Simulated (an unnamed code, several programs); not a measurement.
An ordered 4-atom cell of MgGeP2 on the zincblende lattice (R3m), relaxed with PBE in the unnamed code (plane waves, PAW): it is trigonal, R3m (No. 160); conventional cell a = 4.009 Å, c = 19.937 Å, 23.12 Å³ an atom. Mg is surrounded by 4 P at 2.44–2.64 Å; Ge is surrounded by 4 P at 2.25–2.51 Å; P is surrounded by 1 Ge at 2.25 Å and 3 Mg at 2.44 Å; P is surrounded by 3 Ge at 2.51 Å and 1 Mg at 2.64 Å. The cell was then scaled with its shape and fractional coordinates held, which makes it stiffer than a relaxed compression. These are computed values for a spin-unpolarised cell that may be hypothetical; none is a measurement.

```csv
V (Å³/atom),E (meV/atom)
21.734,18.55
23.122,0.00
23.815,3.26
24.509,13.25
```

(1) Pass a cubic E = c₀ + c₁u + c₂u² + c₃u³, with u = V − 23.295 Å³, through these points.

(2) Where is the minimum, and what bulk modulus follows?

(3) Predict the energy and the pressure at the withheld volume, 22.428 Å³.

Answers

(1) c₀ = 0.12, c₁ = +2.077, c₂ = 7.941, c₃ = -0.6112 (meV and Å³).

(2) dE/du = 0 at u = -0.129, so V₀ = 23.17 Å³. B = V₀ d²E/dV² = 23.17 × (2c₂ + 6c₃u) = 23.17 × 16.354 = 379 meV/Å³, and 1 meV/Å³ is 0.16022 GPa: 61 GPa. A third-order Birch-Murnaghan fit to all five points gives 23.16 Å³ and 60 GPa.

(3) With u = -0.867: E ≈ 4.69 meV and P = −dE/dV ≈ +2.09 GPa. The run gives 4.65 meV and, from its stress, +2.09 GPa.

Run times: 5 of the runs behind this (PBE single point; inputs of 4 atoms) took 2.4 to 2.6 s of wall time each (median 2.5 s), on 2 threads of Arm Neoverse V2. Launch command: `dft run input.yaml --threads 2 --pin off --max-ram 2764MiB --backend cpu --events-out ev --progress --plain --runs-dir out`. The hosts were shared with other jobs. The unnamed code was a development build.
